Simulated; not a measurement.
# LaSi2: the cost of one run

Method: DFT PBE, scalar-relativistic, plane waves, PAW.

1 further run of the same task is left out (set aside as unsound or not needed).

## 1. The starting structure

Symmetry: I4_1/amd, No. 141, tetragonal system. The conventional cell has a = 4.331 Å, b = 4.331 Å, c = 13.911 Å, α = 90.00°, β = 90.00°, γ = 90.00°. Around La (site symmetry -4m2) lie 12 Si at 3.16 to 3.28 Å. Around Si (site symmetry 2mm) lie 3 Si at 2.36 to 2.44 Å and 6 La at 3.16 to 3.28 Å.

As a file:

```xyz
6
Lattice="-2.1656 2.1656 6.9554 2.1656 -2.1656 6.9554 2.1656 2.1656 -6.9554" Properties=species:S:1:pos:R:3 pbc="T T T"
La    0.0000    0.0000    0.0000
La    0.0000    2.1656    3.4777
Si    0.0000    0.0000    5.7757
Si    2.1656    0.0000    2.2980
Si    2.1656    0.0000    4.6574
Si    0.0000    0.0000    8.1350
```

It is the result of an earlier relaxation at this level (volume 21.75 Å³/atom; gap on the mesh: none (metal)).

## 2. Bulk reference on the slab's mesh

The input, input.yaml:

```yaml
crystal:
  lattice:
    - [6.1252768489, 0.0, 0.0]
    - [0.0, 7.5997833931, 0.0]
    - [3.0626384244, 1.2342133497, 2.8029398007]
  atoms:
    - { symbol: La, position: [0.0, 0.0, 0.0] }
    - { symbol: La, position: [0.25, 0.5, 0.0] }
    - { symbol: Si, position: [0.5848037501, 0.1696075001, 0.8303924999] }
    - { symbol: Si, position: [0.8348037501, 0.6696075001, 0.8303924999] }
    - { symbol: Si, position: [0.6651962499, 0.3303924999, 0.1696075001] }
    - { symbol: Si, position: [0.4151962499, 0.8303924999, 0.1696075001] }
basis:
  ecutwfc: 420
kpoints:
  mp_grid: { grid: [6, 5, 12] }
hamiltonian:
  xc: pbe
scf:
  occupations: { method: gaussian, width: 0.1 }
output:
  forces: true
  stress: true
  eigenvalues: true
```

Launch:

```console
$ dft run input.yaml --threads 4 --pin off --max-ram 10240MiB --backend cpu --events-out ev --progress --plain --runs-dir out
```

**Question.** How long does this run take on 4 threads of Arm Neoverse V1, shared host, and how much memory does it need?

About 6.3 s, with a peak of 0.65 GiB.
